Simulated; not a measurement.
# Zr5Cl, before and after

The guess for Zr5Cl was proposed by analogy with related compounds (P-6m2, No. 187). Its size is a guess.

start.xyz

```xyz
6
Lattice="3.2200 0.0000 0.0000 -1.6100 2.7886 0.0000 0.0000 0.0000 15.4000" Properties=species:S:1:pos:R:3 pbc="T T T"
Zr    0.0000    1.8591    2.5667
Zr    0.0000    0.0000    5.1333
Zr    0.0000    1.8591   12.8333
Zr    0.0000    0.0000   10.2667
Zr    0.0000    1.8591    7.7000
Cl    0.0000    0.0000    0.0000
```

Level of theory: DFT PBE, scalar-relativistic, plane waves, PAW. Cutoff 420 eV, Gaussian smearing, Γ-centred meshes. Cell and atoms relax first on a coarse mesh, the cell is then made exact in the group found at 0.06 to 0.08 Å, and last on a converged mesh; the steps can't lower the symmetry of their start. No spin polarisation.

end.xyz

```xyz
6
Lattice="3.2524 0.0000 0.0000 -1.6262 2.8167 0.0000 0.0000 0.0000 14.3485" Properties=species:S:1:pos:R:3 pbc="T T T"
Zr    0.0000    1.8778    2.0435
Zr    0.0000    0.0000    4.5996
Zr    0.0000    1.8778   12.3050
Zr    0.0000    0.0000    9.7489
Zr    0.0000    1.8778    7.1742
Cl    0.0000    0.0000    0.0000
```

The symmetry stays P-6m2 (No. 187). The volume per atom shrinks by 4.9 %, from 23.0 to 21.9 Å³. The shortest distance goes from 3.17 Å (Zr–Cl and Zr–Zr) to 2.78 Å (Zr–Cl).

```json
{"Volume per atom": "21.91 Å³", "Density": "6.21 g/cm³", "Energy over the elements": "−0.29 eV/atom", "Gap on the 12×12×2 mesh of the 6-atom cell": "0 eV (a metal)"}
```

The zero of energy is the elements' standard structures at the same level (Cl₂ as a molecule); no fitted shifts are applied. Whether it is stable depends on the other phases of the system, which aren't compared here.

The last run used Gaussian smearing of 0.10 eV. A later test with randomly moved atoms came back to the same energy, though modes that don't fit the test's cell weren't probed.

Wall-clock times with 6 atoms in the input, where recorded: PBE single point, 40 s; PBE cell relaxation (2 runs), 30 s to 2 min each. They ran on one thread of Intel Xeon at 2.5 GHz (Skylake/Cascade Lake). Launch command: `dft run input.yaml --threads 1 --pin off --max-ram 2560MiB --backend cpu --events-out ev --progress --plain --runs-dir out`. Each time covers all that its run computed. The hosts were shared, and the program was a development build.
